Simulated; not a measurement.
# HfSi2 (ZrSi2 type): a single-point run

Wanted: a converged single-point run for HfSi2 (ZrSi2 type), and a check of what comes out. The structure is shown as the input types it.

Program: an electronic-structure code. Level of theory: DFT PBE, scalar-relativistic, plane waves, PAW. These are calculated values, not measurements.

2 further runs of the same task are left out: 2 set aside as unsound or not needed. Runs told in other sessions of the task aren't counted.

**1. The starting structure**

The structure is orthorhombic, space group Cmcm (No. 63). The conventional cell has a = 3.696 Å, b = 14.464 Å, c = 3.644 Å, α = 90.00°, β = 90.00°, γ = 90.00°. Around Hf (site symmetry m2m) lie 10 Si at 2.69 to 2.96 Å. Around Si (site symmetry m2m) lie 2 Si at 2.42 Å and 6 Hf at 2.69 to 2.96 Å. Si (site symmetry m2m) has 4 Si at 2.60 Å and 4 Hf at 2.78 to 2.80 Å in its first shell of neighbours.

Structure file:

```
CELL_PARAMETERS angstrom
1.84791 -7.23192 0.00000
1.84791 7.23192 0.00000
0.00000 0.00000 3.64409
ATOMIC_POSITIONS crystal
Hf 0.60463 0.39537 0.25000
Hf 0.39537 0.60463 0.75000
Si 0.94513 0.05487 0.25000
Si 0.05487 0.94513 0.75000
Si 0.24990 0.75010 0.25000
Si 0.75010 0.24990 0.75000
```

**2. Running it**

The input, input.yaml:

```yaml
crystal:
  lattice:
    - [1.847908969352, -7.231917332349, 8.355392043548e-19]
    - [1.847908969352, 7.231917332349, -8.355392043548e-19]
    - [-6.075970236136e-34, -4.166343586951e-19, 3.64408662492]
  atoms:
    - { symbol: Hf, position: [0.6046296418735, 0.3953703581265, 0.25] }
    - { symbol: Hf, position: [0.3953703581265, 0.6046296418735, 0.75] }
    - { symbol: Si, position: [0.945127097324, 0.05487290267602, 0.25] }
    - { symbol: Si, position: [0.05487290267602, 0.945127097324, 0.75] }
    - { symbol: Si, position: [0.2499002070211, 0.7500997929789, 0.25] }
    - { symbol: Si, position: [0.7500997929789, 0.2499002070211, 0.75] }
basis:
  ecutwfc: 420
  ecutrho_ratio: 4
kpoints:
  mp_grid: { grid: [1, 1, 1] }
hamiltonian:
  xc: pbe
scf:
  occupations: { method: gaussian, width: 0.05 }
  max_iter: 60
output:
  forces: true
  stress: true
```

Command:

```console
> dft run input.yaml --threads 4 --pin off --max-ram 8192MiB --backend cpu --events-out ev --progress --plain --runs-dir out
```

What happens when this is run?

The program finished normally. It gives a pressure of 18 GPa and a largest force of 6.4 eV/Å, which is large; a structure far from rest gives such values too, whatever the setting.

The suspect setting: kpoints.mp_grid.grid is [1, 1, 1]. The zone is sampled at a single point, which suits only large cells or molecules.

The cure: restore the k-point mesh.

Of two timed runs behind this (inputs of 6 atoms), the shorter took 0.4 s of wall time and the longer 21 s, on 4 threads of Arm Neoverse V1. Among them: PBE fixed-volume relaxation, 21 s. The hosts were shared with other jobs. The program was a development build.
